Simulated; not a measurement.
Input and command of a plane-wave DFT calculation:

```yaml
crystal:
  lattice:
    - [0.0, 0.0, -5.0925105]
    - [3.143525, 5.444745, 0.0]
    - [3.143525, -5.444745, 0.0]
  atoms:
    - { symbol: "N", position: [0.630907947, 0.1711985047, 0.3328176455] }
    - { symbol: "N", position: [0.6184285643, 0.1583744463, 0.8298087893] }
    - { symbol: "N", position: [0.6172120559, 0.6660902965, 0.3340889098] }
    - { symbol: "N", position: [0.6216220954, 0.6648981706, 0.831203445] }
    - { symbol: "N", position: [0.1171357361, 0.338744207, 0.6666760714] }
    - { symbol: "N", position: [0.1315704758, 0.3321379079, 0.1660351418] }
    - { symbol: "N", position: [0.1225197677, 0.8316068925, 0.6643787497] }
    - { symbol: "N", position: [0.1206559514, 0.8305706851, 0.1686235816] }
    - { symbol: Al, position: [0.0013173183, 0.1692575359, 0.8356383298] }
    - { symbol: Al, position: [0.5001491506, 0.3317756272, 0.669381438] }
    - { symbol: Al, position: [0.502034326, 0.336099526, 0.1610506144] }
    - { symbol: Al, position: [0.499157966, 0.8365999459, 0.6682095183] }
    - { symbol: Ga, position: [0.0038430688, 0.1691683742, 0.3316238878] }
    - { symbol: Ga, position: [0.9954997964, 0.6623678495, 0.3330318056] }
    - { symbol: Ga, position: [0.0007104534, 0.6627753076, 0.8364585326] }
    - { symbol: Ga, position: [0.4992550435, 0.8336890079, 0.1619172827] }
  symmetry: { detect: false }
basis:
  ecutwfc: 420
kpoints:
  mp_grid: { grid: [2, 2, 2], shift: [0.5, 0.5, 0.5] }
hamiltonian:
  xc: pbe
scf:
  occupations: { method: gaussian, width: 0.1 }
  lower_state_search: "off"
output:
  forces: true
  stress: true
  eigenvalues: true
relax:
  adjacent_minimum: "off"
  f_tol: 0.04
  max_steps: 50
  cell: { stress_tol: 0.3 }
```

```bash
dft run input.yaml --threads 4 --pin off --max-ram 9216MiB --backend cpu --events-out ev --progress --plain --runs-dir out
```

Processor: Intel(R) Xeon(R) 6975P-C (Granite Rapids), 4 threads, on a host shared with other jobs.

**Question.** Estimate time, memory and problem size.

**Answer.** About 9.2 s on 4 threads of Intel(R) Xeon(R) 6975P-C (Granite Rapids), on a shared host, peak memory 0.56 GiB. It solves 68 bands at 4 k points (the mesh reduced by the symmetry that the task leaves, which can be less than the crystal's) with about 3521 plane waves (on the last cell), in 29 SCF iterations over 5 ionic steps.
